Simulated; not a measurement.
**ScBi (rocksalt): equation of state and elastic constants**

Aim: the bulk modulus of ScBi (rocksalt) from energies at several volumes around the relaxed one, then the elastic tensor. The cell was built by placing the elements on the sites of a structure type; the runs don't test whether it is the stable form.

Method: DFT PBEsol, scalar-relativistic, plane waves, PAW.

## (1) The structure to begin with

The structure is cubic, space group Fm-3m (No. 225). The conventional cell has a = 5.939 Å, b = 5.939 Å, c = 5.939 Å, α = 90.00°, β = 90.00°, γ = 90.00°. Sc (site symmetry m-3m) has 6 Bi at 2.97 Å as nearest neighbours. Around Bi (site symmetry m-3m) lie 6 Sc at 2.97 Å.

Coordinates:

```cif
data_structure
_symmetry_space_group_name_H-M 'Fm-3m'
_symmetry_Int_Tables_number 225
_cell_length_a 5.9391
_cell_length_b 5.9391
_cell_length_c 5.9391
_cell_angle_alpha 90.000
_cell_angle_beta 90.000
_cell_angle_gamma 90.000
_cell_volume 209.49
loop_
_atom_site_label
_atom_site_type_symbol
_atom_site_symmetry_multiplicity
_atom_site_Wyckoff_symbol
_atom_site_fract_x
_atom_site_fract_y
_atom_site_fract_z
_atom_site_occupancy
Sc1 Sc 4 b 0.50000 0.00000 0.00000 1
Bi1 Bi 4 a 0.00000 0.00000 0.00000 1
```

This cell comes from an earlier session at PBEsol: 26.186 Å³/atom at 0.00 GPa, on a 10×10×10 mesh.

Volume factors to run: 0.980, 1.020, 0.960, 1.040.

## (2) At 0.980 of the relaxed volume

Input file input.yaml:

```yaml
crystal:
  lattice:
    - [0.0, 2.9496173536, 2.9496173536]
    - [2.9496173536, 0.0, 2.9496173536]
    - [2.9496173536, 2.9496173536, 0.0]
  atoms:
    - { symbol: Sc, position: [0.5, 0.5, 0.5] }
    - { symbol: Bi, position: [0.0, 0.0, 0.0] }
basis:
  ecutwfc: 420
  ecutrho_ratio: 4
kpoints:
  mp_grid: { grid: [10, 10, 10] }
hamiltonian:
  xc: pbesol
scf:
  occupations: { method: gaussian, width: 0.05 }
output:
  forces: true
  stress: true
  eigenvalues: true
```

Command:

```
$ dft run input.yaml --threads 4 --pin off --max-ram 4096MiB --backend cpu --events-out ev --progress --plain --runs-dir out
```

Log, cut to the lines that bear on the results:

```text
Warning: RAYON_NUM_THREADS=4 ignored (pool sized by the plan → 4); use --threads N
[...]
Pseudopotentials: kind: paw
Pseudopotential: Sc, paw, valence charge 11, recommended cutoff 420 eV (normal), Sc.paw
Pseudopotential: Bi, paw, valence charge 15, recommended cutoff 420 eV (normal), Bi.paw
Functional definition: PBEsol
[...]
Crystal: 2 atoms, lattice volume = 51.325 Å³
Basis set: ecut = 420 eV, 965 PW (Γ), exchange–correlation on 60×60×60 points (8 copies of the dense FFT grid, shifted against one another)
Bands: 17, of which v1, the nominal top of the filled ones, is band 13 counted from 1 (12 counted from 0)
Symmetry: 48 space group operations
Space group: Fm-3m (ITA 225), of the structure as read, at distance tolerance 3.7e-5 Å
k-points: 47 of 1000
[...]
SCF iter   1: F=—  HF=-14354.845929 eV  |F-HF|=—  |Δ(HF+E_count)|=         —  Δρ=5.19e-3  dr2=1.96e-2  ethr=1.77e-3  ⟨swp⟩=4.6  Hψ=3400  notcnv=0
[...]
SCF iter   6: F=-14354.841108 eV  HF=-14354.841108 eV  |F-HF|=7.46e-11  |Δ(HF+E_count)|=   1.02e-9  Δρ=4.31e-7  dr2=8.71e-11  ethr=1.73e-11  ⟨swp⟩=2.1  Hψ=2542  notcnv=0
[...]
SCF converged after 6 iterations
Free energy (F): -14354.841108 eV
[...]
E sigma→0 (E₀):  -14354.840799 eV
Entropy (-TS):   -0.000618 eV (-0.309 meV/atom)
Fermi energy:    11.571305 eV
[...]
--- Forces (eV/Å), atoms counted from 1 ---
  atom   1  Sc     0.00000000    -0.00000000    -0.00000000
  atom   2  Bi    -0.00000000     0.00000000    -0.00000000
[...]
--- Stress (GPa, compression-positive) ---
        1.364150       0.000000       0.000000
       -0.000000       1.364150      -0.000000
       -0.000000       0.000000       1.364150
  P = ⅓ Tr σ = 1.3641 GPa (13.641 kbar)
--- Band table (eV; the first three rows and the last of 47) ---
  k-point 0: bands = ["-38.2543", "-16.9777", "-16.9777", "-16.9777", "-10.6427", "-10.6427", "-10.5791", "-10.5791", "-10.5791", "-0.3798", "12.2531", "12.2531", "12.2531", "12.7199", "12.7199", "12.9263", "12.9263"]
[...]
```

It took 0.85 s on 4 threads of an x86-64 CPU, shared host; peak memory 0.52 GiB.

In short: volume 25.662 Å³/atom, pressure 1.36 GPa, no gap.

## (3) Scaling the volume by 1.020

input.yaml, as its differences from that of step 2:

```diff
@@ -2,5 +2,5 @@
   lattice:
-    - [0.0, 2.9496173536, 2.9496173536]
-    - [2.9496173536, 0.0, 2.9496173536]
-    - [2.9496173536, 2.9496173536, 0.0]
+    - [0.0, 2.9892142578, 2.9892142578]
+    - [2.9892142578, 0.0, 2.9892142578]
+    - [2.9892142578, 2.9892142578, 0.0]
   atoms:
```

Command:

```
$ dft run input.yaml --threads 4 --pin off --max-ram 4096MiB --backend cpu --events-out ev --progress --plain --runs-dir out
```

Log, cut to the lines that bear on the results:

```text
Warning: RAYON_NUM_THREADS=4 ignored (pool sized by the plan → 4); use --threads N
[...]
Pseudopotentials: kind: paw
Pseudopotential: Sc, paw, valence charge 11, recommended cutoff 420 eV (normal), Sc.paw
Pseudopotential: Bi, paw, valence charge 15, recommended cutoff 420 eV (normal), Bi.paw
Functional definition: PBEsol
[...]
Crystal: 2 atoms, lattice volume = 53.420 Å³
Basis set: ecut = 420 eV, 1037 PW (Γ), exchange–correlation on 60×60×60 points (8 copies of the dense FFT grid, shifted against one another)
Bands: 17, of which v1, the nominal top of the filled ones, is band 13 counted from 1 (12 counted from 0)
Symmetry: 48 space group operations
Space group: Fm-3m (ITA 225), of the structure as read, at distance tolerance 3.8e-5 Å
k-points: 47 of 1000
[...]
SCF iter   1: F=—  HF=-14354.845848 eV  |F-HF|=—  |Δ(HF+E_count)|=         —  Δρ=4.99e-3  dr2=1.86e-2  ethr=1.77e-3  ⟨swp⟩=4.6  Hψ=3385  notcnv=0
[...]
SCF iter   6: F=-14354.841375 eV  HF=-14354.841375 eV  |F-HF|=3.74e-9  |Δ(HF+E_count)|=   5.70e-9  Δρ=2.65e-6  dr2=4.20e-9  ethr=1.20e-10  ⟨swp⟩=3.1  Hψ=3170  notcnv=0
[...]
SCF converged after 6 iterations
Free energy (F): -14354.841375 eV
[...]
E sigma→0 (E₀):  -14354.841066 eV
Entropy (-TS):   -0.000619 eV (-0.309 meV/atom)
Fermi energy:    11.011765 eV
[...]
--- Forces (eV/Å), atoms counted from 1 ---
  atom   1  Sc     0.00000000    -0.00000000    -0.00000000
  atom   2  Bi    -0.00000000     0.00000000     0.00000000
[...]
--- Stress (GPa, compression-positive) ---
       -1.233439      -0.000000       0.000000
       -0.000000      -1.233439      -0.000000
        0.000000       0.000000      -1.233439
  P = ⅓ Tr σ = -1.2334 GPa (-12.334 kbar)
--- Band table (eV; the first three rows and the last of 47) ---
  k-point 0: bands = ["-38.9502", "-17.6625", "-17.6625", "-17.6625", "-11.1725", "-11.1725", "-11.1147", "-11.1147", "-11.1147", "-0.7763", "11.6631", "11.6631", "11.6631", "12.0790", "12.0790", "12.2442", "12.2442"]
[...]
```

It took 0.89 s on 4 threads of an x86-64 CPU, shared host; peak memory 0.51 GiB.

This gives: volume 26.710 Å³/atom, pressure -1.23 GPa, no gap.

## (4) Volume × 0.960

input.yaml, as its differences from that of step 3:

```diff
@@ -2,5 +2,5 @@
   lattice:
-    - [0.0, 2.9892142578, 2.9892142578]
-    - [2.9892142578, 0.0, 2.9892142578]
-    - [2.9892142578, 2.9892142578, 0.0]
+    - [0.0, 2.929413861, 2.929413861]
+    - [2.929413861, 0.0, 2.929413861]
+    - [2.929413861, 2.929413861, 0.0]
   atoms:
```

Command:

```
$ dft run input.yaml --threads 4 --pin off --max-ram 4096MiB --backend cpu --events-out ev --progress --plain --runs-dir out
```

Log, cut to the lines that bear on the results:

```text
Warning: RAYON_NUM_THREADS=4 ignored (pool sized by the plan → 4); use --threads N
[...]
Pseudopotentials: kind: paw
Pseudopotential: Sc, paw, valence charge 11, recommended cutoff 420 eV (normal), Sc.paw
Pseudopotential: Bi, paw, valence charge 15, recommended cutoff 420 eV (normal), Bi.paw
Functional definition: PBEsol
[...]
Crystal: 2 atoms, lattice volume = 50.277 Å³
Basis set: ecut = 420 eV, 941 PW (Γ), exchange–correlation on 60×60×60 points (8 copies of the dense FFT grid, shifted against one another)
Bands: 17, of which v1, the nominal top of the filled ones, is band 13 counted from 1 (12 counted from 0)
Symmetry: 48 space group operations
Space group: Fm-3m (ITA 225), of the structure as read, at distance tolerance 3.7e-5 Å
k-points: 47 of 1000
[...]
SCF iter   1: F=—  HF=-14354.832297 eV  |F-HF|=—  |Δ(HF+E_count)|=         —  Δρ=5.26e-3  dr2=1.99e-2  ethr=1.77e-3  ⟨swp⟩=4.6  Hψ=3411  notcnv=0
[...]
SCF iter   6: F=-14354.827313 eV  HF=-14354.827313 eV  |F-HF|=4.67e-10  |Δ(HF+E_count)|=   1.01e-8  Δρ=1.00e-6  dr2=6.07e-10  ethr=7.06e-11  ⟨swp⟩=2.3  Hψ=2848  notcnv=0
[...]
SCF converged after 6 iterations
Free energy (F): -14354.827313 eV
[...]
E sigma→0 (E₀):  -14354.827004 eV
Entropy (-TS):   -0.000618 eV (-0.309 meV/atom)
Fermi energy:    11.867955 eV
[...]
--- Forces (eV/Å), atoms counted from 1 ---
  atom   1  Sc     0.00000000    -0.00000000    -0.00000000
  atom   2  Bi    -0.00000000     0.00000000    -0.00000000
[...]
--- Stress (GPa, compression-positive) ---
        2.881129      -0.000000       0.000000
       -0.000000       2.881129      -0.000000
        0.000000      -0.000000       2.881129
  P = ⅓ Tr σ = 2.8811 GPa (28.811 kbar)
--- Band table (eV; the first three rows and the last of 47) ---
  k-point 0: bands = ["-37.8867", "-16.6162", "-16.6162", "-16.6162", "-10.3636", "-10.3636", "-10.2969", "-10.2969", "-10.2969", "-0.1702", "12.5647", "12.5647", "12.5647", "13.0593", "13.0593", "13.2894", "13.2894"]
[...]
```

Wall time 0.93 s (4 threads of an x86-64 CPU, shared host); peak memory 0.5 GiB.

In short: volume 25.139 Å³/atom, pressure 2.88 GPa, no gap.

## (5) At 1.040 of the relaxed volume

input.yaml, as its differences from that of step 4:

```diff
@@ -2,5 +2,5 @@
   lattice:
-    - [0.0, 2.929413861, 2.929413861]
-    - [2.929413861, 0.0, 2.929413861]
-    - [2.929413861, 2.929413861, 0.0]
+    - [0.0, 3.0086252839, 3.0086252839]
+    - [3.0086252839, 0.0, 3.0086252839]
+    - [3.0086252839, 3.0086252839, 0.0]
   atoms:
```

Command:

```
$ dft run input.yaml --threads 4 --pin off --max-ram 4096MiB --backend cpu --events-out ev --progress --plain --runs-dir out
```

Log, cut to the lines that bear on the results:

```text
Warning: RAYON_NUM_THREADS=4 ignored (pool sized by the plan → 4); use --threads N
[...]
Pseudopotentials: kind: paw
Pseudopotential: Sc, paw, valence charge 11, recommended cutoff 420 eV (normal), Sc.paw
Pseudopotential: Bi, paw, valence charge 15, recommended cutoff 420 eV (normal), Bi.paw
Functional definition: PBEsol
[...]
Crystal: 2 atoms, lattice volume = 54.467 Å³
Basis set: ecut = 420 eV, 1067 PW (Γ), exchange–correlation on 60×60×60 points (8 copies of the dense FFT grid, shifted against one another)
Bands: 17, of which v1, the nominal top of the filled ones, is band 13 counted from 1 (12 counted from 0)
Symmetry: 48 space group operations
Space group: Fm-3m (ITA 225), of the structure as read, at distance tolerance 3.8e-5 Å
k-points: 47 of 1000
[...]
SCF iter   1: F=—  HF=-14354.833863 eV  |F-HF|=—  |Δ(HF+E_count)|=         —  Δρ=4.89e-3  dr2=1.78e-2  ethr=1.77e-3  ⟨swp⟩=4.5  Hψ=3393  notcnv=0
[...]
SCF iter   6: F=-14354.829622 eV  HF=-14354.829622 eV  |F-HF|=1.12e-9  |Δ(HF+E_count)|=   5.10e-9  Δρ=1.54e-6  dr2=1.48e-9  ethr=6.41e-11  ⟨swp⟩=2.1  Hψ=3020  notcnv=0
[...]
SCF converged after 6 iterations
Free energy (F): -14354.829622 eV
[...]
E sigma→0 (E₀):  -14354.829312 eV
Entropy (-TS):   -0.000620 eV (-0.310 meV/atom)
Fermi energy:    10.747537 eV
[...]
--- Forces (eV/Å), atoms counted from 1 ---
  atom   1  Sc     0.00000000     0.00000000    -0.00000000
  atom   2  Bi    -0.00000000     0.00000000     0.00000000
[...]
--- Stress (GPa, compression-positive) ---
       -2.342671      -0.000000       0.000000
       -0.000000      -2.342671       0.000000
        0.000000       0.000000      -2.342671
  P = ⅓ Tr σ = -2.3427 GPa (-23.427 kbar)
--- Band table (eV; the first three rows and the last of 47) ---
  k-point 0: bands = ["-39.2797", "-17.9869", "-17.9869", "-17.9869", "-11.4242", "-11.4242", "-11.3689", "-11.3689", "-11.3689", "-0.9640", "11.3835", "11.3835", "11.3835", "11.7761", "11.7761", "11.9234", "11.9234"]
[...]
```

It took 0.92 s on 4 threads of an x86-64 CPU, shared host; peak memory 0.51 GiB.

In short: volume 27.234 Å³/atom, pressure -2.34 GPa, metallic.

## (6) Energy and pressure against volume

Energies have the smearing extrapolated to zero and count from the lowest point.

| volume (Å³/atom) | energy (meV/atom) | pressure (GPa) | gap (eV) |
| --- | --- | --- | --- |
| 25.139 | 9.08 | 2.88 | metal |
| 25.662 | 2.19 | 1.36 | metal |
| 26.186 | 0.00 | 0.00 | metal |
| 26.710 | 2.05 | -1.23 | metal |
| 27.234 | 7.93 | -2.34 | metal |

volume (Å³/atom), energy (meV/atom) and a bar:
```
    25.14        9.1 ##############################
    25.66        2.2 #######
    26.19        0.0 
    26.71        2.1 #######
    27.23        7.9 ##########################
```

## (7) Elastic constants, atoms relaxed

input.yaml, as its differences from that of step 5:

```diff
@@ -2,5 +2,5 @@
   lattice:
-    - [0.0, 3.0086252839, 3.0086252839]
-    - [3.0086252839, 0.0, 3.0086252839]
-    - [3.0086252839, 3.0086252839, 0.0]
+    - [0.0, 2.9695478052, 2.9695478052]
+    - [2.9695478052, 0.0, 2.9695478052]
+    - [2.9695478052, 2.9695478052, 0.0]
   atoms:
@@ -21 +21,4 @@
   eigenvalues: true
+elastic:
+  mode: relaxed_ion
+  stencil: two_point
```

Command:

```
$ dft run input.yaml --threads 4 --pin off --max-ram 4096MiB --backend cpu --events-out ev --progress --plain --runs-dir out
```

Log, cut to the lines that bear on the results:

```text
Warning: RAYON_NUM_THREADS=4 ignored (pool sized by the plan → 4); use --threads N
[...]
Pseudopotentials: kind: paw
Pseudopotential: Sc, paw, valence charge 11, recommended cutoff 420 eV (normal), Sc.paw
Pseudopotential: Bi, paw, valence charge 15, recommended cutoff 420 eV (normal), Bi.paw
Functional definition: PBEsol
[...]
Crystal: 2 atoms, lattice volume = 52.372 Å³
Basis set: ecut = 420 eV, 965 PW (Γ), exchange–correlation on 60×60×60 points (8 copies of the dense FFT grid, shifted against one another)
Bands: 17, of which v1, the nominal top of the filled ones, is band 13 counted from 1 (12 counted from 0)
Symmetry: 48 space group operations
Space group: Fm-3m (ITA 225), of the structure as read, at distance tolerance 3.7e-5 Å
k-points: 47 of 1000
[...]
SCF iter   1: F=—  HF=-14354.850131 eV  |F-HF|=—  |Δ(HF+E_count)|=         —  Δρ=5.10e-3  dr2=1.92e-2  ethr=1.77e-3  ⟨swp⟩=4.5  Hψ=3386  notcnv=0
[...]
  moduli (Voigt/Reuss/Hill, GPa): K = 64.82/64.82/64.82   G = 39.29/30.74/35.01   E = 89.02   ν = 0.271
  mechanically stable: yes (min eigenvalue of sym C = 22.83 GPa)
  strain η (Voigt 11):  stress-route row diagonal C_11 = 150.12 GPa, energy-path curvature d²(F+E_count+ΔE)/dδ²/Ω₀ = 150.12 GPa
         δ    σ_11 (GPa)             F (eV)   n_scf  n_hpsi   n_pw
    -2.000e-3      -0.3018      -14354.8453829       7   33107   1034   relax 0 steps, max|allowed force component| 2.37e-29 eV/Å
     2.000e-3       0.2987      -14354.8453819       5   25109   1035   relax 0 steps, max|allowed force component| 9.56e-30 eV/Å
  strain η (Voigt 23):  stress-route row diagonal C_44 = 22.83 GPa, energy-path curvature d²(F+E_count+ΔE)/dδ²/Ω₀ = 22.84 GPa
         δ    σ_23 (GPa)             F (eV)   n_scf  n_hpsi   n_pw
    -2.000e-3      -0.0457      -14354.8454660       6   47063   1034   relax 0 steps, max|allowed force component| 7.10e-30 eV/Å
     2.000e-3       0.0457      -14354.8454660       4   41789   1034   relax 0 steps, max|allowed force component| 1.24e-29 eV/Å
```

Wall time 7.7 s (4 threads of an x86-64 CPU, shared host); peak memory 0.6 GiB.

Read off: volume 26.186 Å³/atom, pressure 0.00 GPa, no gap.

The elastic tensor (GPa, Voigt order xx, yy, zz, yz, xz, xy, in the frame of the lattice vectors):

```
150.1  22.2  22.2   0.0   0.0   0.0
 22.2 150.1  22.2   0.0   0.0   0.0
 22.2  22.2 150.1   0.0   0.0   0.0
  0.0   0.0   0.0  22.8   0.0   0.0
  0.0   0.0   0.0   0.0  22.8   0.0
  0.0   0.0   0.0   0.0   0.0  22.8
```

| modulus (GPa) | Voigt | Reuss | Hill |
| --- | --- | --- | --- |
| bulk | 64.8 | 64.8 | 64.8 |
| shear | 39.3 | 30.7 | 35.0 |

Young's modulus along Cartesian directions: [100] 144, [010] 144, [001] 144, [110] 72, [101] 72, [011] 72, [111] 61 GPa.

## (8) What came out

| quantity | value |
| --- | --- |
| V0 | 26.185 Å³/atom |
| B0 | 65 GPa |
| B0′ | 4.2 |
| scatter of the fit | 0.001 meV/atom |
| C11, C12, C44 | 150, 22, 23 GPa |
| K, G, E (Hill) | 65, 35, 89 GPa |
| Poisson's ratio | 0.27 |

What this shows: A third-order Birch–Murnaghan fit puts the minimum at 26.19 Å³/atom with a bulk modulus of 65 GPa. One per cent of compression takes about 0.65 GPa. All eigenvalues of the tensor are positive, so the cell is mechanically stable. K/G = 1.85 lies over Pugh's 1.75, an empirical mark of ductile behaviour drawn from metals, and the universal anisotropy index of 1.39 is large. The bulk moduli from the tensor and from the fit agree within 1 %. These are values at 0 K without zero-point motion. Spin–orbit coupling is left out, though the cell holds Bi; in elements this heavy it can shift levels and gaps by tenths of an eV.
